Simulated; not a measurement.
The calculation used an electronic-structure code, DFT PBE, scalar-relativistic, plane waves, PAW. All cells share a 420 eV cutoff and Γ-centred k meshes spaced at most about 0.3 Å⁻¹ (about 0.25 or finer for metals, 2π included). No spin polarisation.

Each guess is relaxed in cell and atoms at zero pressure, on a coarse mesh first where it starts far from rest and then on a converged one. The steps can't lower the symmetry of the start, but it can rise. Energies are static (0 K, no zero-point motion).

Two unrelaxed guesses for Zn2CdO3:

A.

Space group I4/mmm (No. 139). a = 3.361 Å, b = 3.361 Å, c = 14.257 Å, α = 90.00°, β = 90.00°, γ = 90.00°
| atom | site | symmetry | x | y | z |
| --- | --- | --- | --- | --- | --- |
| Zn | 4e | 4mm | 0.5000 | 0.5000 | 0.1667 |
| Cd | 2a | 4/mmm | 0.0000 | 0.0000 | 0.0000 |
| O | 2b | 4/mmm | 0.5000 | 0.5000 | 0.0000 |
| O | 4e | 4mm | 0.5000 | 0.5000 | 0.3333 |

B.

Space group P3m1 (No. 156). a = 3.361 Å, b = 3.361 Å, c = 8.232 Å, α = 90.00°, β = 90.00°, γ = 120.00°
```json
{"atom": "Zn", "site": "1c", "symmetry": "3m.", "x": "0.6667", "y": "0.3333", "z": "0.3333"}
{"atom": "Zn", "site": "1b", "symmetry": "3m.", "x": "0.3333", "y": "0.6667", "z": "0.6667"}
{"atom": "Cd", "site": "1a", "symmetry": "3m.", "x": "0.0000", "y": "0.0000", "z": "0.0000"}
{"atom": "O", "site": "1a", "symmetry": "3m.", "x": "0.0000", "y": "0.0000", "z": "0.2500"}
{"atom": "O", "site": "1c", "symmetry": "3m.", "x": "0.6667", "y": "0.3333", "z": "0.5833"}
{"atom": "O", "site": "1b", "symmetry": "3m.", "x": "0.3333", "y": "0.6667", "z": "0.9167"}
```

Problem. Which guess leads to the lower structure, and by how much?

Solution. B ends lower, by 121 meV/atom. A: I4/mmm at 13.4 Å³/atom → I4/mmm at 11.4 Å³/atom; B: P3m1 at 13.4 Å³/atom → P3m1 at 13.7 Å³/atom. Counting O atoms around Cd and Zn (those within 1.25 times the shortest such distance or 1.15 times the sum of covalent radii, 1.27 where that leaves under three; a plus sign parts nearer from farther groups), the end of A has Zn 1+5, Cd 6 and the end of B has Zn 4, Cd 4. End of A. Conventional cell: a = 3.211 Å, c = 13.317 Å. Around Zn lie 1 O at 2.05 Å and 5 O at 2.27–2.28 Å; Cd is surrounded by 6 O at 2.27–2.33 Å; O on a site of symmetry 4/mmm is surrounded by 4 Cd at 2.27 Å and 2 Zn at 2.28 Å; 1 more site not described. End of B. Conventional cell: a = 3.358 Å, c = 8.417 Å. Zn on its first site is surrounded by 4 O at 1.99–2.04 Å; Cd is surrounded by 4 O at 2.17–2.22 Å; O on its first site is surrounded by 3 Zn at 2.04 Å and 1 Cd at 2.22 Å; 3 more sites not described.

Ends held by symmetry can be saddle points. Neither end is the lowest form computed: that has Zn and Cd ordered on zinc blende sites, space group I-4m2 (No. 119) and lies 21 meV/atom below the better end. Some structure types and database cells were kept out of the candidates from the start, so a known form may be missing.
